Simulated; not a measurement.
Run on LaMg$_{3}$: DFT, r2SCAN, all-electron PAW with datasets made for the crystal, scalar-relativistic.

The cell comes from a relaxation on PAW files under the same functional, begun from a database entry that needn't be the ground state.

Command: `dft run input.yaml --threads 1 --pin off --max-ram 3072MiB --backend cpu --events-out ev --progress --plain --runs-dir out` It took 110 s on 1 thread of Intel(R) Xeon(R) Platinum 8259CL CPU @ 2.50GHz (Skylake/Cascade Lake), with other jobs on the host, peak memory 1.3 GiB.

```yaml
crystal:
  lattice:
    - [-2.6504234475, 2.6504234475, 3.7532015536]
    - [2.6504234475, -2.6504234475, 3.7532015536]
    - [2.6504234475, 2.6504234475, -3.7532015536]
  atoms:
    - { symbol: La, position: [0.0, 0.0, 0.0] }
    - { symbol: Mg, position: [0.5, 0.5, 0.0] }
    - { symbol: Mg, position: [0.25, 0.75, 0.5] }
    - { symbol: Mg, position: [0.75, 0.25, 0.5] }
kpoints:
  mp_grid: { grid: [10, 10, 10] }
scf:
  occupations: { method: fermi_dirac, width: 0.05 }
hamiltonian:
  xc: r2scan
  pseudopotentials: { kind: all_electron, datasets: crystal }
output:
  forces: true
  stress: true
  eigenvalues: true
  efg: { contact_densities: true }
```

Output:

```
hamiltonian.pseudopotentials.datasets: crystal makes datasets for this crystal and solves the spheres of its atoms anew in each pass: cutoff 240.0 eV, the density's 1680.0 eV; for an error of 0.50 meV an atom under PBE, 2.0 meV for the cell; an energy difference from a run of another recipe may be off by several times the error for the cell, under r2SCAN by more, where some 0.1 meV an atom stays at smaller errors; Mg in spheres of 1.376 Å, 10 of its electrons in bands; La in spheres of 1.376 Å, 11 of its electrons in bands
band count auto-derived: 33 (N_el = 41.0; filled up to band 21; 25 by the electrons, moments and atoms)
La: output.efg is read without spin–orbit coupling, which moves field gradients at and beside such atoms by some per cent and up to a factor of two; PAW files take it under magnetization.noncollinear and magnetization.spin_orbit
Engine: dft
Pseudopotentials: kind: all_electron
Pseudopotential: La, paw, valence charge 11, recommended cutoff 240 eV (normal), crystal/all_electron/r2scan/scalar/gaussian/La, Koelling and Harmon's equation, gaussian nucleus
Pseudopotential: Mg, paw, valence charge 10, recommended cutoff 240 eV (normal), crystal/all_electron/r2scan/scalar/gaussian/Mg, Koelling and Harmon's equation, gaussian nucleus
Functional definition: r2SCAN
  parameter k0 = 0.174
  parameter k1 = 0.065
  parameter a1 = 4.9479
  exchange = r2scan_x(k0 = k0, k1 = k1, a1 = a1)
  correlation = r2scan_c
Crystal: 4 atoms, lattice volume = 105.461 Å³
Basis set: ecut = 240 eV, 893 PW (Γ), exchange–correlation on 108×108×108 points (27 copies of the dense FFT grid, shifted against one another)
Bands: 33, of which v1, the nominal top of the filled ones, is band 21 counted from 1 (20 counted from 0)
Symmetry: 16 space group operations
Space group: I4/mmm (ITA 139), of the structure as read, at distance tolerance 4.7e-5 Å
k-points: 102 of 1000
Non-local potential: La, projectors of the file, l = 0: 2, l = 1: 2, l = 2: 1, l = 3: 2
Non-local potential: Mg, projectors of the file, l = 0: 3, l = 1: 3
PAW form: soft (Blöchl's): semilocal exchange-correlation on the pseudo side does not see the compensation charge
PAW one-centre angular grid: La, 590 points (default); XC on its mesh's 1849 points in the sphere
PAW one-centre angular grid: Mg, 302 points (default); XC on its mesh's 2015 points in the sphere
Initial density: superposition of atomic densities (neutral atoms: chi_scale 0, normalization atom)
Initial wavefunctions: pseudopotential atomic-orbital guess
Functional: x = r2scan, c = r2scan; τ floored in thin density (d = 2e-4 eV/Å³)
iter 1 solved again at ethr=9.46e-4 eV; its pass at ethr=1.00e-1 eV (dr2=3.88e-1 eV) is discarded
SCF iter   1: F=—  HF=-247499.709347 eV  |F-HF|=—  |Δ(HF+E_count)|=         —  Δρ=1.57e-2  dr2=3.80e-1  dr2_τ=7.54e-3  ethr=9.46e-4  ⟨swp⟩=3.2  Hψ=19939  notcnv=0
preconditioner: auto → Kerker (q_TF=auto, 2.331 Å⁻¹)  [metal: Δε(μ)=0.005 eV  Ē_g=4.291 eV  σ=0.050 eV  W_gap=0.02  n_scr=14 (ndim 8)  ℏωp=10.8 eV  f_vac=0.000  D(μ)=2.25/eV (n_scr^D=14)]
SCF iter   2: F=—  HF=-247499.786252 eV  |F-HF|=—  |Δ(HF+E_count)|=   7.69e-2  Δρ=1.11e-2  dr2=1.88e-1  dr2_τ=1.50e-4  ethr=9.27e-4  ⟨swp⟩=3.0  Hψ=7154  notcnv=0
SCF iter   3: F=—  HF=-247499.829166 eV  |F-HF|=—  |Δ(HF+E_count)|=   4.29e-2  Δρ=3.55e-3  dr2=2.14e-2  dr2_τ=1.38e-5  ethr=4.59e-4  ⟨swp⟩=3.3  Hψ=9106  notcnv=0  defer=2
SCF iter   4: F=—  HF=-247499.839041 eV  |F-HF|=—  |Δ(HF+E_count)|=   9.87e-3  Δρ=1.94e-3  dr2=7.05e-3  dr2_τ=4.44e-5  ethr=5.22e-5  ⟨swp⟩=3.0  Hψ=8567  notcnv=0  defer=2
SCF iter   5: F=—  HF=-247499.841742 eV  |F-HF|=—  |Δ(HF+E_count)|=   2.70e-3  Δρ=9.86e-4  dr2=2.00e-3  dr2_τ=2.07e-6  ethr=1.72e-5  ⟨swp⟩=3.0  Hψ=6134  notcnv=0
SCF iter   6: F=—  HF=-247499.842633 eV  |F-HF|=—  |Δ(HF+E_count)|=   8.92e-4  Δρ=4.73e-4  dr2=4.35e-4  dr2_τ=1.69e-6  ethr=4.89e-6  ⟨swp⟩=3.8  Hψ=6345  notcnv=0
SCF iter   7: F=—  HF=-247499.842911 eV  |F-HF|=—  |Δ(HF+E_count)|=   2.77e-4  Δρ=1.82e-4  dr2=6.07e-5  dr2_τ=9.57e-7  ethr=1.06e-6  ⟨swp⟩=3.6  Hψ=8076  notcnv=0
SCF iter   8: F=—  HF=-247499.842944 eV  |F-HF|=—  |Δ(HF+E_count)|=   3.31e-5  Δρ=1.23e-4  dr2=2.99e-5  dr2_τ=2.65e-7  ethr=1.48e-7  ⟨swp⟩=3.8  Hψ=6260  notcnv=0
iter 9 solved again at ethr=3.95e-10 eV; its pass at ethr=7.30e-8 eV (dr2=1.62e-7 eV) is discarded
SCF iter   9: F=—  HF=-247499.842959 eV  |F-HF|=—  |Δ(HF+E_count)|=   1.57e-5  Δρ=1.03e-5  dr2=1.53e-7  dr2_τ=1.93e-9  ethr=3.95e-10  ⟨swp⟩=5.0  Hψ=16256  notcnv=0
SCF iter  10: F=—  HF=-247499.842959 eV  |F-HF|=—  |Δ(HF+E_count)|=   3.45e-8  Δρ=3.16e-6  dr2=2.57e-8  dr2_τ=1.37e-10  ethr=3.74e-10  ⟨swp⟩=3.0  Hψ=6930  notcnv=0
SCF iter  11: F=—  HF=-247499.842988 eV  |F-HF|=—  |Δ(HF+E_count)|=   2.83e-5  Δρ=1.16e-5  dr2=2.84e-8  dr2_τ=3.27e-8  ethr=6.28e-11  ⟨swp⟩=5.0  Hψ=9664  notcnv=0
SCF iter  12: F=—  HF=-247499.842988 eV  |F-HF|=—  |Δ(HF+E_count)|=   5.09e-7  Δρ=1.45e-5  dr2=2.13e-7  dr2_τ=2.15e-9  ethr=6.28e-11  ⟨swp⟩=4.3  Hψ=9063  notcnv=0
SCF iter  13: F=—  HF=-247499.842988 eV  |F-HF|=—  |Δ(HF+E_count)|=   9.95e-9  Δρ=5.80e-6  dr2=6.65e-8  dr2_τ=4.80e-10  ethr=6.28e-11  ⟨swp⟩=4.7  Hψ=9088  notcnv=0
SCF iter  14: F=-247499.842988 eV  HF=-247499.842988 eV  |F-HF|=1.46e-9  |Δ(HF+E_count)|=   8.70e-9  Δρ=1.96e-6  dr2=8.66e-9  dr2_τ=6.53e-12  ethr=6.28e-11  ⟨swp⟩=3.3  Hψ=6449  notcnv=0
SCF 1 converged in 14 iterations: F = -247499.842988 eV  dr2 = 8.66e-9
  Residual-converged pass: ⟨swp⟩=4.2  Hψ=7941  notcnv=0  max |occ|·‖R‖ = 6.6e-6 eV (tolerance 6.7e-6 eV)  dr2=8.39e-9  dr2_τ=5.14e-12  dr2_onsite=9.46e-9  max |Δocc| = 3.7e-10
  greatest PAW one-centre occupation: 1.008 electrons in one spin orbital (limit 2), on the Mg atom at site 1 (counted from 0), in its partial waves of l = 1
SCF converged after 14 iterations
Free energy (F): -247499.842988 eV
Harris-Foulkes:  -247499.842988 eV  (|F-HF|=1.46e-9)
Internal energy: -247499.827094 eV  (E = F + TS)
E sigma→0 (E₀):  -247499.835041 eV
Entropy (-TS):   -0.015894 eV (-3.974 meV/atom)
Past the cutoff: the bands carry plane waves up to 2.50 times it, of which those up to 1.5 times it add -0.001130 eV an atom, each by itself; the spheres take 0.000190 eV an atom off the energy for waves past 2.50 times it
Past the cutoffs: a stress includes 0.0019 GPa for waves and charges beyond them, in addition to the slope of what the spheres take
In the spheres:  the bands' charges fall short by 3.0e-6 e at most (sound up to 1e-3)
Fermi energy:    8.344622 eV
--- Per-component energies (eV) ---
  E_band       = -1112.263295
  E_kinetic    = 300.711871
  E_local      = -2105.986356  (includes V_loc(G=0)·N_el)
  E_nonlocal   = -2696.953088
  E_hartree    = 1045.624708
  E_xc         = -195.017867
  E_vxc        = -273.694327  (∫ρ·V_xc dr)
  E_paw        = -250139.420189  (= ΣΔE_a)
  E_vpaw       = -7672.353393  (= ΣTr[D̂ρ^β])
  E_vtau       = 14.474439  (kinetic-family band-sum trace: ∫τ·v_τ [+ j·A + Jᵃ·Aᵃ] dr)
  E_ewald      = -2939.077680
  E_smearing   = -0.015894  (= −TS)
  E_closure    = 9230.291507  (closes the sum)
  Σ components = -247499.842988   (vs F -247499.842988, Δ=0.00e0)
  The terms above E_closure are by the made datasets' own strengths, without shells solved beside the bands.
--- Forces (eV/Å), atoms counted from 1 ---
  atom   1  La     0.00000000    -0.00000000     0.00000000
  atom   2  Mg    -0.00000000    -0.00000000     0.00000000
  atom   3  Mg     0.00000000     0.00000000    -0.00000000
  atom   4  Mg    -0.00000000     0.00000000     0.00000000
  max |Σ_I F_I| component: 5.52e-29 eV/Å
--- Stress (GPa, compression-positive) ---
        0.028949       0.000000       0.000000
        0.000000       0.028949      -0.000000
        0.000000      -0.000000      -0.018803
  P = ⅓ Tr σ = 0.0130 GPa (0.130 kbar)
--- PAW observables at the nuclei: V_zz in 10²¹ V/m², potentials from the cell's mean, atoms counted from 1 ---
  atom   1  La V_zz =    +0.066015   η = 0.0000   by run symmetry: allowed
            electrostatic potential = -9869.823788 V   contact ρ = 2242694.879527 e/Å³
  atom   2  Mg V_zz =    +0.004508   η = 0.0000   by run symmetry: allowed
            electrostatic potential = -1102.253683 V   contact ρ = 7787.260668 e/Å³
  atom   3  Mg V_zz =    +0.000766   η = 0.0000   by run symmetry: allowed
            electrostatic potential = -1102.290398 V   contact ρ = 7789.658316 e/Å³
  atom   4  Mg V_zz =    +0.000766   η = 0.0000   by run symmetry: allowed
            electrostatic potential = -1102.290398 V   contact ρ = 7789.658316 e/Å³
--- Band table (eV; the first three rows and the last of 102) ---
  k-point 0: bands = ["-70.4329", "-70.4327", "-70.3580", "-35.5449", "-35.5449", "-35.5449", "-35.5431", "-35.5430", "-35.5430", "-35.4637", "-35.4637", "-35.4637", "-25.7170", "-9.0417", "-9.0409", "-9.0409", "2.2647", "7.4548", "7.4550", "7.4550", "9.1793", "9.1860", "9.5358", "9.7115", "9.7169", "9.7169", "10.5236", "10.5240", "10.5240", "11.4228"]
  k-point 1: bands = ["-70.4329", "-70.4327", "-70.3580", "-35.5450", "-35.5450", "-35.5446", "-35.5433", "-35.5430", "-35.5430", "-35.4638", "-35.4637", "-35.4637", "-25.7166", "-9.0486", "-9.0443", "-9.0436", "2.4060", "7.2124", "7.4634", "7.4640", "8.4679", "9.2513", "9.7484", "9.8262", "9.8305", "10.0910", "10.5221", "10.5225", "10.5230", "11.4597"]
  k-point 2: bands = ["-70.4329", "-70.4327", "-70.3580", "-35.5452", "-35.5452", "-35.5440", "-35.5439", "-35.5428", "-35.5428", "-35.4639", "-35.4637", "-35.4636", "-25.7155", "-9.0683", "-9.0513", "-9.0506", "2.8134", "6.7496", "7.4881", "7.5183", "7.5207", "9.4514", "10.0747", "10.0767", "10.0769", "10.3276", "10.5142", "10.5164", "10.5172", "11.4351"]
  k-point 101: bands = ["-70.4328", "-70.4328", "-70.3580", "-35.5458", "-35.5458", "-35.5455", "-35.5424", "-35.5424", "-35.5423", "-35.4641", "-35.4635", "-35.4635", "-25.7129", "-9.1173", "-9.0686", "-9.0686", "4.6528", "5.4539", "5.9767", "7.9648", "7.9648", "9.3961", "10.1368", "10.1368", "10.2740", "10.3317", "10.3838", "10.4381", "10.4381", "10.4745"]
```

Spin–orbit coupling is left out, which matters for the heavy atoms.
